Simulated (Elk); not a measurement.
# Eigenvalues along a path: a virtual crystal with nuclear charges 56.50

```
cell (Å)
  -2.2792 2.2792 2.2792
  2.2792 -2.2792 2.2792
  2.2792 2.2792 -2.2792
atom  nuclear charge  fractional position
  1  56.50  0.0000 0.0000 0.0000
```

This is a prototype cell at a chosen volume, and whether it is the ground state is a separate question.

Level of theory: DFT with LDA, scalar-relativistic, in Elk 11.2.3 (with local patches); a Γ-centred 12×12×12 k mesh, Fermi–Dirac smearing of 0.054 eV, R·Kmax = 7.5, lmax = 8, sphere radii Z=56.50 2.60 bohr, no spin polarisation. all-electron APW+lo with Dirac cores.

Fractional nuclear charges stand for the mean of neighbouring elements (virtual-crystal approximation).

Spin–orbit coupling is left out of the bands (the Dirac cores keep it), which matters for the heavy atoms. Elk's basis wasn't converged run by run.

Path points, in fractions of the reciprocal vectors: Γ (0.000, 0.000, 0.000), H (0.500, -0.500, 0.500), N (0.000, 0.000, 0.500), P (0.250, 0.250, 0.250). The distance column jumps between branches of the path. Levels in eV from the Fermi level; bands 2 to 10, counted from the lowest band of the run. The gap is zero.

```
# k(1/Å) point b2 b3 b4 b5 b6 b7 b8 b9 b10
0.000 Γ -15.09 -15.09 -15.09 -3.24 1.43 1.43 1.43 3.30 3.30
0.138 - -15.13 -15.11 -15.11 -3.11 1.38 1.38 1.47 2.74 3.37
0.276 - -15.22 -15.15 -15.15 -2.75 1.29 1.29 1.61 2.08 3.57
0.414 - -15.33 -15.21 -15.21 -2.21 1.25 1.25 1.39 1.83 3.86
0.551 - -15.46 -15.29 -15.29 -1.58 0.72 1.32 1.32 2.12 3.74
0.689 - -15.56 -15.38 -15.38 -0.98 0.12 1.51 1.51 2.46 3.29
0.827 - -15.63 -15.47 -15.47 -0.63 -0.39 1.85 1.85 2.81 2.93
0.965 - -15.67 -15.55 -15.55 -0.80 -0.67 2.33 2.33 2.94 3.17
1.103 - -15.68 -15.62 -15.62 -1.09 -0.96 2.86 2.86 3.17 3.44
1.241 - -15.68 -15.66 -15.66 -1.27 -1.23 3.31 3.31 3.40 3.60
1.378 H -15.68 -15.68 -15.68 -1.33 -1.33 3.48 3.48 3.48 3.65
1.518 - -15.69 -15.66 -15.65 -1.26 -1.23 3.20 3.26 3.50 3.63
1.657 - -15.73 -15.62 -15.58 -1.07 -0.95 2.49 2.61 3.55 3.65
1.796 - -15.78 -15.56 -15.47 -0.86 -0.49 1.78 1.81 3.62 3.68
1.935 - -15.84 -15.49 -15.34 -0.85 0.10 1.09 1.53 3.71 3.72
2.075 - -15.90 -15.43 -15.22 -1.13 0.53 0.77 1.88 3.76 3.79
2.214 - -15.93 -15.38 -15.13 -1.41 0.18 1.42 2.55 3.79 3.85
2.353 N -15.95 -15.36 -15.10 -1.52 0.05 1.73 3.21 3.30 3.80
2.492 - -15.91 -15.35 -15.10 -1.51 0.10 1.47 3.15 3.34 3.73
2.632 - -15.80 -15.31 -15.10 -1.55 0.24 0.99 2.99 3.21 3.45
2.771 - -15.63 -15.26 -15.10 -1.79 0.46 0.74 2.87 2.94 2.95
2.910 - -15.44 -15.20 -15.10 -2.25 0.74 0.86 2.37 2.73 2.84
3.049 - -15.27 -15.15 -15.10 -2.75 1.05 1.15 1.86 2.67 2.92
3.188 - -15.14 -15.11 -15.10 -3.11 1.32 1.37 1.54 2.89 3.08
3.328 Γ -15.09 -15.09 -15.09 -3.24 1.43 1.43 1.43 3.30 3.30
3.468 - -15.15 -15.10 -15.10 -3.11 1.33 1.33 1.56 3.00 3.00
3.609 - -15.28 -15.12 -15.12 -2.74 1.05 1.05 1.96 2.86 2.86
3.749 - -15.46 -15.15 -15.15 -2.21 0.69 0.69 2.60 2.90 2.90
3.889 - -15.63 -15.19 -15.19 -1.58 0.37 0.37 3.07 3.07 3.30
4.030 - -15.74 -15.25 -15.25 -0.91 0.16 0.16 3.28 3.28 3.74
4.170 - -15.77 -15.32 -15.32 -0.27 0.07 0.07 3.53 3.53 3.79
4.311 - -15.72 -15.41 -15.41 0.11 0.11 0.23 3.55 3.73 3.73
4.451 - -15.61 -15.49 -15.49 0.22 0.22 0.39 3.29 3.89 3.89
4.521 P -15.53 -15.53 -15.53 0.29 0.29 0.29 3.25 3.92 3.92
4.592 - -15.57 -15.57 -15.45 0.12 0.36 0.36 3.28 3.87 3.87
4.732 - -15.63 -15.63 -15.31 -0.28 0.46 0.46 3.39 3.62 3.62
4.872 - -15.68 -15.68 -15.22 -0.48 0.42 0.42 3.32 3.32 3.46
5.013 - -15.70 -15.70 -15.21 -0.35 0.19 0.19 3.12 3.12 3.50
5.153 - -15.71 -15.71 -15.28 -0.19 -0.19 0.17 3.08 3.08 3.56
5.294 - -15.70 -15.70 -15.41 -0.62 -0.62 1.01 3.17 3.17 3.58
5.434 - -15.69 -15.69 -15.54 -1.00 -1.00 2.08 3.31 3.31 3.61
5.575 - -15.68 -15.68 -15.64 -1.25 -1.25 3.09 3.43 3.43 3.63
5.715 H -15.68 -15.68 -15.68 -1.33 -1.33 3.48 3.48 3.48 3.65
6.909 P -15.53 -15.53 -15.53 0.29 0.29 0.29 3.25 3.92 3.92
6.978 - -15.60 -15.53 -15.47 0.18 0.23 0.43 3.28 3.88 3.91
7.116 - -15.72 -15.50 -15.34 -0.20 0.04 0.76 3.45 3.71 3.82
7.253 - -15.83 -15.45 -15.23 -0.76 0.00 1.14 3.50 3.59 3.66
7.391 - -15.90 -15.40 -15.15 -1.23 0.02 1.49 3.38 3.39 3.75
7.529 - -15.94 -15.37 -15.11 -1.49 0.05 1.70 3.24 3.31 3.80
7.598 N -15.95 -15.36 -15.10 -1.52 0.05 1.73 3.21 3.30 3.80
```

The Elk run behind this took 21 s (wall time) on one thread of Arm Neoverse N1. Launch command: `OMP_NUM_THREADS=1 elk`. The host was shared, so the time is rough.
